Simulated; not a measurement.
The calculation used an electronic-structure code, DFT PBE, scalar-relativistic, plane waves, PAW. Settings: cutoff 420 eV, Γ-centred meshes spaced at most about 0.3 Å⁻¹, and about 0.25 Å⁻¹ or finer for metals (2π included), Gaussian smearing. No spin polarisation.

These are static total energies at zero pressure.

Problem. Which of these relaxed structures of Mg₂Cd₃S₂ is the lowest in energy?
A. Space group P3m1 (No. 156), trigonal, a = 3.649 Å, c = 13.153 Å. Mg on its first site has 6 S at 2.53–2.68 Å, 1 Cd at 3.26 Å and 9 Mg at 3.65–3.71 Å; Mg on its second site has 3 S at 2.53 Å, 3 Cd at 3.14 Å and 9 Mg at 3.65–3.71 Å; around Cd on its first site lie 3 S at 2.81 Å, 3 Cd at 3.06 Å, 1 Mg at 3.26 Å and 6 Cd at 3.65 Å; S on its first site has 6 Mg at 2.53–2.68 Å; 3 more sites not described.
B. Space group P-3m1 (No. 164), trigonal, a = 4.213 Å, c = 12.432 Å. Around Mg lie 3 S at 2.45 Å, 1 S at 2.62 Å and 3 Mg at 3.36 Å; around Cd on a site of symmetry 3m lie 3 Cd at 2.92 Å and 1 S at 3.14 Å; Cd on a site of symmetry -3m has 6 Cd at 2.92 Å; around S lie 3 Mg at 2.45 Å, 1 Mg at 2.62 Å and 1 Cd at 3.14 Å.
C. Space group I4/mmm (No. 139), tetragonal, a = 3.551 Å, c = 28.057 Å. Around Mg lie 5 S at 2.53–2.59 Å and 8 Mg at 3.41–3.55 Å; around Cd on a site of symmetry 4mm lie 4 Cd at 3.15 Å, 4 Cd at 3.55 Å, 1 S at 3.68 Å and 1 Cd at 3.80 Å; Cd on a site of symmetry 4/mmm is surrounded by 8 Cd at 3.15 Å and 4 Cd at 3.55 Å; S has 5 Mg at 2.53–2.59 Å, 4 S at 3.55 Å and 1 Cd at 3.68 Å.

Solution. C. The next of these, A, lies 16 meV/atom higher. Counting Cd or Mg atoms around S (for each partner element, those within 1.25 times its shortest distance or 1.15 times the sum of covalent radii, where it is the nearest in units of that sum or under 1.3; a plus sign parts groups by distance over the sum of covalent radii): C has S 5; A has S 6; B has S 4+1. All come from invented guesses.

For metals, differences of a few meV/atom aren't resolved. Cells relaxed within their symmetry can be saddle points. Some candidate types were left out of the draw beforehand, so a known form may be missing.
